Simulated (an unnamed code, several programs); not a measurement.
Energy against volume for an ordered 8-atom cell of La3ScAs4 on the rocksalt lattice (Pm-3m), at fixed shape and fractional coordinates, computed by several methods (PBE and r2SCAN, where shown, with plane waves in the unnamed code); the cell shown is that of r2SCAN. It is cubic, Pm-3m (No. 221); a = 6.062 Å in the conventional setting, 27.84 Å³ an atom. Sc is surrounded by 6 As at 3.03 Å; As is surrounded by 6 La at 3.03 Å; La is surrounded by 6 As at 3.03 Å; As is surrounded by 2 Sc at 3.03 Å and 4 La at 3.03 Å. Values at 0 K without nuclear motion; spin polarisation is off, and the phase may be a hypothetical one. Energies count from each curve's lowest point; fits are third-order Birch-Murnaghan.

```
Sc As La
1.0
     6.06155    0.00000    0.00000
     0.00000    6.06155    0.00000
     0.00000    0.00000    6.06155
Sc As La
1 4 3
Cartesian
  0.0000 0.0000 0.0000
  3.0308 3.0308 3.0308
  0.0000 0.0000 3.0308
  0.0000 3.0308 0.0000
  3.0308 0.0000 0.0000
  3.0308 3.0308 0.0000
  3.0308 0.0000 3.0308
  0.0000 3.0308 3.0308
```

light PBE (260 eV, its own mesh), on the shape of the cell shown:
```
V (Å³/atom)  E (meV/atom)
     25.612         80.32
     26.726         29.41
     27.840          0.00
     28.953         33.30
     30.067         46.53
     31.180         87.70
```
The points scatter about a smooth fit, as a low cutoff and a light mesh can make them, so no fit is quoted.

PBE, on the shape of its own relaxed cell:
```csv
V (Å³/atom),E (meV/atom)
26.141,21.67
26.975,5.15
27.810,0.00
28.644,5.05
29.478,19.11
```
V₀ = 27.80 Å³ an atom and B₀ = 65 GPa.

r2SCAN, on the shape of its own relaxed cell:
```
V (Å³/atom)  E (meV/atom)
     26.169         24.89
     27.004          5.90
     27.840          0.00
     28.675          5.29
     29.510         20.08
```
V₀ = 27.84 Å³ an atom and B₀ = 71 GPa.

Wall-clock times with 8 atoms in the input, where recorded: PBE single point (11 runs), 1.2 to 5.9 s each; r2SCAN single point (5 runs), 13 to 15 s each. They ran on 2 threads of Arm Neoverse V1. Launch command: `dft run input.yaml --threads 2 --pin off --max-ram 3686MiB --backend cpu --events-out ev --progress --plain --runs-dir out`. Each time covers all that its run computed. The hosts were shared, so the times are rough. The unnamed code was a development build.
